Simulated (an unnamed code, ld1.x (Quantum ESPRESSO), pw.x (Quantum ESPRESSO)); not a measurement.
## sulfur (S): does the RRKJ potential hold in the solid?

- Element: sulfur (S)
- Generator: ld1.x (Quantum ESPRESSO) 7.5
- Type: norm-conserving RRKJ (Kleinman–Bylander form)
- Functional: PBEsol
- Relativity: scalar-relativistic
- Frozen core: [Ne]
- Valence charge: 6
- Reference configuration: 3s2 3p3.5 (charge +0.5)
- Partial waves: 3p (bound): rc 1.50 bohr; 3d channel at -0.1 Ry: rc 1.20 bohr; 3s (bound): rc 1.50 bohr
- Local potential: the s channel
- Core correction: none
- rho0: 0.02

Atomic tests: cutoffs needed: 45 Ry and 60 Ry (the cutoffs (Ry, on a coarse ladder) from which the occupation-weighted sum of valence levels, in a spherical-Bessel basis at the reference potential, stays within 10 and 1 mRy of its value at 400 Ry); ghost test: no extra level below or beside the all-electron valence levels (p, d, s, f tested) (spherical-Bessel basis up to 400 Ry, 20 bohr box); largest excitation error: +256 meV (all-electron minus pseudo) for 3s2 3p0, out of 7 test configurations.

Crystal test: diamond S in pw.x 7.5, no spin, 8³ k-points, Fermi–Dirac smearing 0.01 Ry, cutoffs 75/300 Ry. The reference is all-electron LAPW (unnamed code) with the same functional, mesh and smearing; V0 and B0 come from Birch–Murnaghan fits to the pressures at five volumes. Errors are pseudo minus all-electron; Δ is the rms difference of the E(V) curves that follow from these fits, minima aligned, over ±6 % about the mean V0. Mesh and smearing are coarse, so the numbers serve the comparison and aren't converged zero-temperature values; the lattice is a test structure that the element need not adopt.

All-electron: a0 = 5.683 Å (V0 = 22.94 Å³/atom), B0 = 49.4 GPa.

Question: How far does the potential miss the all-electron equation of state?

Answer: mean pressure error (GPa): -0.17; a0 (Å): 5.676; a0 error (%): -0.12; B0 error (%): +0.4; Δ (meV/atom): 0.9.

```
V (Å³/atom)  P all-electron (GPa)  P pseudo (GPa)
     21.779                  2.82            2.63
     22.352                  1.35            1.17
     22.925                  0.04           -0.13
     23.498                 -1.13           -1.30
     24.071                 -2.18           -2.33
```

Question: At the middle volume, how do free energy and pressure move when the wave cutoff is lowered (ecutrho kept at four times it)?

Answer:

| cutoff (Ry) | shift of F (meV/atom) | shift of P (GPa) |
| --- | --- | --- |
| 34 | +345.4 | -3.54 |
| 45 | +109.2 | -2.64 |
| 60 | +8.1 | -0.44 |

The run at the middle volume (29 k-points, 7 iterations) took about 21 s on one core of a shared host (Neoverse-V2, 96 threads, 742 GiB, load 71).
